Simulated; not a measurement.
Polymorphs of Sn3SbSe

All numbers below come from DFT PBE, scalar-relativistic, plane waves, PAW. Settings: cutoff 420 eV, Γ-centred meshes spaced at most about 0.3 Å⁻¹, and about 0.25 Å⁻¹ or finer for metals (2π included), Gaussian smearing. No spin polarisation.

Energies over the elements count from the elements' standard structures at the same level, with no fitted energy shifts. The references include grey tin.

These are static total energies at zero pressure. Larger cells and other orderings weren't all tried, so the list isn't exhaustive. Spin–orbit coupling, which can matter for Sb, is left out. The reference form of Se is held partly by dispersion forces, which this level lacks.

Invented guesses were relaxed alike, and ends that match in structure were merged. ΔE counts from the first row. Coordination counts Sb or Se atoms around Sn (for each partner element, those within 1.25 times its shortest distance or 1.15 times the sum of covalent radii, where it is the nearest in units of that sum or under 1.3; the shortest distance is added where it is long for a bond; a slash parts the counts of unlike sites). The ends were matched against large subsets of the Crystallography Open Database and the Materials Project, so a missing match doesn't prove that a structure is unreported.

```
#        reached from             type and space group  atoms  Å³/atom       coordination  ΔE (meV/atom)  gap on mesh (eV)  in databases
1   AgBrO3 type (R3m)                    R3m (No. 160)      5     36.4               Sn 3              0              0.00      no match
2         random cell  antiperovskite, Pm-3m (No. 221)      5     34.1               Sn 2            225              0.00      no match
3         random cell                 P4/mmm (No. 123)      5     39.6  Sn 2/4 from 4.2 Å            273              0.00      no match
4  KCdF3 type (Pm-3m)  antiperovskite, Pm-3m (No. 221)      5     38.3               Sn 2            556              0.00      no match
```

The lowest: Space group R3m (No. 160), trigonal, a = 6.853 Å, c = 13.431 Å. Around Sn lie 1 Se at 2.87 Å, 1 Sb at 2.95 Å, 1 Se at 3.14 Å, 2 Sn at 3.20 Å and 2 Sn at 3.66 Å; around Sb lie 3 Sn at 2.95 Å; Se is surrounded by 3 Sn at 2.87 Å and 3 Sn at 3.14 Å. Its energy over the elements is +0.12 eV/atom. A positive value: parting into the elements would lower its energy. An observed structure of this formula, if there is one, may be missing.

```xyz
5
Lattice="3.4264 1.9782 4.4770 -3.4264 1.9782 4.4770 0.0000 -3.9564 4.4770" Properties=species:S:1:pos:R:3 pbc="T T T"
Sn   -1.5982   -0.9227    5.3983
Sn    0.0000    1.8454    5.3983
Sn    1.5982   -0.9227    5.3983
Sb    0.0000    0.0000   11.9289
Se    0.0000    0.0000    7.9352
```

The second: Space group Pm-3m (No. 221), cubic, a = 5.543 Å. Sn is surrounded by 2 Se at 2.77 Å, 4 Sb at 3.92 Å and 8 Sn at 3.92 Å; around Sb lie 12 Sn at 3.92 Å (long contacts); Se is surrounded by 6 Sn at 2.77 Å. Counting Sb or Se atoms around Sn, the first has Sn 3 and the second has Sn 2. Cells relaxed within their symmetry can be saddle points.

```cif
data_structure
_symmetry_space_group_name_H-M 'Pm-3m'
_symmetry_Int_Tables_number 221
_cell_length_a 5.5431
_cell_length_b 5.5431
_cell_length_c 5.5431
_cell_angle_alpha 90.000
_cell_angle_beta 90.000
_cell_angle_gamma 90.000
_cell_volume 170.32
loop_
_atom_site_label
_atom_site_type_symbol
_atom_site_symmetry_multiplicity
_atom_site_Wyckoff_symbol
_atom_site_fract_x
_atom_site_fract_y
_atom_site_fract_z
_atom_site_occupancy
Sn1 Sn 3 d 0.50000 0.00000 0.00000 1
Sb1 Sb 1 b 0.50000 0.50000 0.50000 1
Se1 Se 1 a 0.00000 0.00000 0.00000 1
```

Some types were kept out of the candidates beforehand, so the set may lack a known form.
